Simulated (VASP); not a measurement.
Write the native input for VASP 6.6.1 that does the following.

```yaml
Task: density of states
Functional: LDA
Potentials_or_basis: VASP PAW LDA potentials, release 64 (Zr_sv, N)
Cutoff: 520 eV
k_mesh: 10 × 10 × 9
Occupations: gaussian, width 0.02 eV
Spin: no spin polarisation
k_mesh_for_the_DOS: 15 × 15 × 14
Occupations_for_the_DOS: tetrahedron
Further_INCAR_settings: ALGO = Fast; EDIFF = 1e-07
```

The system is ZrN.

```
Zr N
1.0
     3.13664    0.00000    0.00000
    -1.56832    2.71641    0.00000
     0.00000    0.00000    2.91869
Zr N
1 1
Direct
  0.66667 0.33333 0.00000
  0.33333 0.66667 0.50000
```

The cell was built by a generator and needn't be a form met in nature.

These files were run (other wordings do the same):

POSCAR

```
ZrN
1.0
    3.1366400000      0.0000000000      0.0000000000
   -1.5683200000      2.7164100000      0.0000000000
    0.0000000000      0.0000000000      2.9186900000
Zr N
1 1
Direct
    0.6666700000      0.3333300000      0.0000000000
    0.3333300000      0.6666700000      0.5000000000
```

INCAR.step1

```
  PREC = Accurate
  ENCUT = 520
  EDIFF = 1E-7
  ISMEAR = 0
  SIGMA = 0.02
  LREAL = False
  LASPH = True
  NELM = 80
  ALGO = Fast
  ISIF = 2
  LWAVE = False
  LCHARG = True
  LMAXMIX = 4
```

KPOINTS.step1

```
Automatic mesh
0
Gamma
  10 10 9
```

INCAR.step2

```
  PREC = Accurate
  ENCUT = 520
  EDIFF = 1E-7
  ISMEAR = -5
  SIGMA = 0.02
  LREAL = False
  LASPH = True
  NELM = 80
  ALGO = Fast
  ISIF = 2
  LWAVE = False
  LCHARG = False
  LMAXMIX = 4
  LORBIT = 10
  NEDOS = 2001
  ICHARG = 11
```

KPOINTS.step2

```
Automatic mesh
0
Gamma
  15 15 14
```

Potentials or basis: VASP PAW LDA potentials, release 64 (Zr_sv, N).

Run with:

```console
$ cat potpaw_LDA.64/Zr_sv/POTCAR potpaw_LDA.64/N/POTCAR > POTCAR
$ cp INCAR.step1 INCAR
$ cp KPOINTS.step1 KPOINTS
$ mpirun -np 1 vasp_std > vasp.out
$ cp INCAR.step2 INCAR
$ cp KPOINTS.step2 KPOINTS
$ mpirun -np 1 vasp_std > vasp.out
```

It gave:

```json
{
  "Valence electrons inside the program's atomic spheres": "Zr 9.93; N 3.65"
}
```

Wall time 67 s on 1 thread of Intel(R) Xeon(R) 6975P-C (Granite Rapids), on a shared host, peak memory 0.27 GiB.
